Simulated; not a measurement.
# MgBr2: a single-point run

Wanted: a converged single-point run for MgBr2, and a check of what comes out. The structure is shown as the input types it. The cell is built on a prototype (fluorite) and needn't be the phase found in nature.

Program: an electronic-structure code. Level of theory: density functional or hybrid calculation with the settings of its input, plane waves (as first typed). These are calculated values, not measurements.

## 1. The structure to begin with

The structure is cubic, space group Fm-3m (No. 225). The conventional cell has a = 6.803 Å, b = 6.803 Å, c = 6.803 Å, α = 90.00°, β = 90.00°, γ = 90.00°. Mg (site symmetry m-3m) is surrounded by 8 Br at 2.95 Å. Br (site symmetry -43m) is surrounded by 4 Mg at 2.95 Å.

Structure file:

```cif
data_structure
_symmetry_space_group_name_H-M 'Fm-3m'
_symmetry_Int_Tables_number 225
_cell_length_a 6.8026
_cell_length_b 6.8026
_cell_length_c 6.8026
_cell_angle_alpha 90.000
_cell_angle_beta 90.000
_cell_angle_gamma 90.000
_cell_volume 314.79
loop_
_atom_site_label
_atom_site_type_symbol
_atom_site_symmetry_multiplicity
_atom_site_Wyckoff_symbol
_atom_site_fract_x
_atom_site_fract_y
_atom_site_fract_z
_atom_site_occupancy
Mg1 Mg 4 a 0.00000 0.00000 0.00000 1
Br1 Br 8 c 0.25000 0.75000 0.75000 1
```

## 2. The calculation

input.yaml reads:

```yaml
crystal:
  lattice:
    - [0.0, 3.4013024004, 3.4013024004]
    - [3.4013024004, 0.0, 3.4013024004]
    - [3.4013024004, 3.4013024004, 0.0]
  atoms:
    - { symbol: Mg, position: [0.0, 0.0, 0.0] }
    - { symbol: Br, position: [0.25, 0.25, 0.25] }
    - { symbol: Br, position: [0.75, 0.75, 0.75] }
kpoints:
  mp_grid: { grid: [4, 4, 4] }
hamiltonian:
  xc: pbe
scf:
  occupations: { method: fixed }
  n_extra_bands: 4
  max_iter: 69
output:
  forces: true
  stress: true
  eigenvalues: true
basis:
  ecutrho_ratio: 2
```

On the command line:

```console
dft run input.yaml --threads 4 --pin off --max-ram 3686MiB --backend cpu --events-out ev --progress --plain --runs-dir out
```

What happens when this is run?

The program finished normally, with warnings (cutoff below recommended). Its log warns: «basis.ecutrho_ratio = 2 (ecutrho = 840 eV) is below the records' recommended 1680 eV»

In the input, basis.ecutrho_ratio is 2. The grid or cutoff for the density and potential is too coarse for the wavefunction basis: a density holds Fourier components up to twice the waves' wavevector.

The test: delete basis.ecutrho_ratio (the default then holds).

Of two timed runs behind this (inputs of 3 atoms), the shorter took 0.82 s of wall time and the longer 0.88 s, on 4 threads of Arm Neoverse N1. For example: PBE single point, 0.82 s. The hosts were shared, and the program was a development build.
